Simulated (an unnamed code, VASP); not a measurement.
# Zn3S2: VASP beside the unnamed code

```
Zn S
1.0
     0.00000    3.55260    3.62508
     3.92656    0.00000    3.62508
     3.92656    3.55260    0.00000
Zn S
3 2
Direct
  0.86277 0.86277 0.13723
  0.26091 0.26091 0.23909
  0.76091 0.76091 0.73909
  0.76851 0.28730 0.23149
  0.28730 0.76851 0.71270
```

Alike in both runs: functional PBE; k mesh 4 × 4 × 4; occupations gaussian, width 0.1 eV; no spin polarisation.

The unnamed code relaxed the structure, and its values are those at the end. VASP's run is a single point on that final structure, the one shown.

|  | VASP | unnamed code |
| --- | --- | --- |
| version | VASP 6.6.1 | unnamed code |
| potentials or method | VASP PAW PBE potentials, release 64 (Zn, S) | scalar-relativistic, plane waves, PAW |
| plane-wave cutoff (eV) | 520 | 420 |
| valence electrons in the cell | 48 | 48 |

|  | VASP | unnamed code | unnamed code less VASP |
| --- | --- | --- | --- |
| gap on the k mesh at the Fermi level (eV) | none | none | - |
| pressure (GPa) | 0.2 | 0.1 | -0.14 |
| rms of the force components (eV/Å) | 0.005 | 0.001 | -0.0044 |

A gap of «none» marks a metal or a gap that the smearing closes.

Caveats: the k mesh is coarse (spacing up to 0.37 Å⁻¹), so the values aren't converged.
